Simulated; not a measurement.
Computed with DFT PBE, scalar-relativistic, plane waves, PAW. Settings: cutoff 420 eV, Γ-centred meshes spaced at most about 0.3 Å⁻¹, and about 0.25 Å⁻¹ or finer for metals (2π included), Gaussian smearing. No spin polarisation.

Each guess is relaxed in cell and atoms at zero pressure, on a coarse mesh first where it starts far from rest and then on a converged one. The steps can't lower the symmetry of the start, but it can rise. Energies are static (0 K, no zero-point motion).

Two unrelaxed guesses for HfHF3:

Guess 1.

```xyz
5
Lattice="3.7945 0.0000 0.0000 0.0000 3.7945 0.0000 0.0000 0.0000 3.7945" Properties=species:S:1:pos:R:3 pbc="T T T"
Hf    0.0000    0.0000    0.0000
H     1.8973    1.8973    1.8973
F     1.8973    0.0000    0.0000
F     0.0000    1.8973    0.0000
F     0.0000    0.0000    1.8973
```

Guess 2.

```xyz
5
Lattice="3.7678 0.0000 0.0000 0.0000 3.7678 0.0000 0.0000 0.0000 3.7678" Properties=species:S:1:pos:R:3 pbc="T T T"
Hf    1.8839    1.8839    1.8839
H     0.0000    0.0000    0.0000
F     1.8839    0.0000    0.0000
F     0.0000    1.8839    0.0000
F     0.0000    0.0000    1.8839
```

Problem. Which guess leads to the lower structure, and by how much?

Solution. Guess 1 ends lower, by 1.05 eV/atom. Guess 1: Pm-3m at 10.9 Å³/atom → Pm-3m (cubic perovskite type) at 13.8 Å³/atom; Guess 2: Pm-3m at 10.7 Å³/atom → Pm-3m (cubic perovskite type) at 9.2 Å³/atom. Counting F or H atoms around Hf (for each partner element, those within 1.25 times its shortest distance or 1.15 times the sum of covalent radii, where it is the nearest in units of that sum or under 1.3), the end of guess 1 has Hf 6 and the end of guess 2 has Hf 12. End of guess 1. Conventional cell: a = 4.099 Å. Hf is surrounded by 6 F at 2.05 Å; H is surrounded by 12 F at 2.90 Å (long against covalent radii, as for large ions); around F lie 2 Hf at 2.05 Å, 4 H at 2.90 Å and 8 F at 2.90 Å. End of guess 2. Conventional cell: a = 3.589 Å. Hf is surrounded by 12 F at 2.54 Å; H has 6 F at 1.79 Å (long against covalent radii, as for large ions); F is surrounded by 2 H at 1.79 Å, 4 Hf at 2.54 Å and 8 F at 2.54 Å.

Ends held by symmetry can be saddle points. These runs have no spin–orbit coupling, which can matter for Hf. H stands nearly free of neighbours here, and without spin polarisation the energy of such atoms comes out too high. With hydrogen, zero-point motion can shift such differences by 10 meV/atom or more.
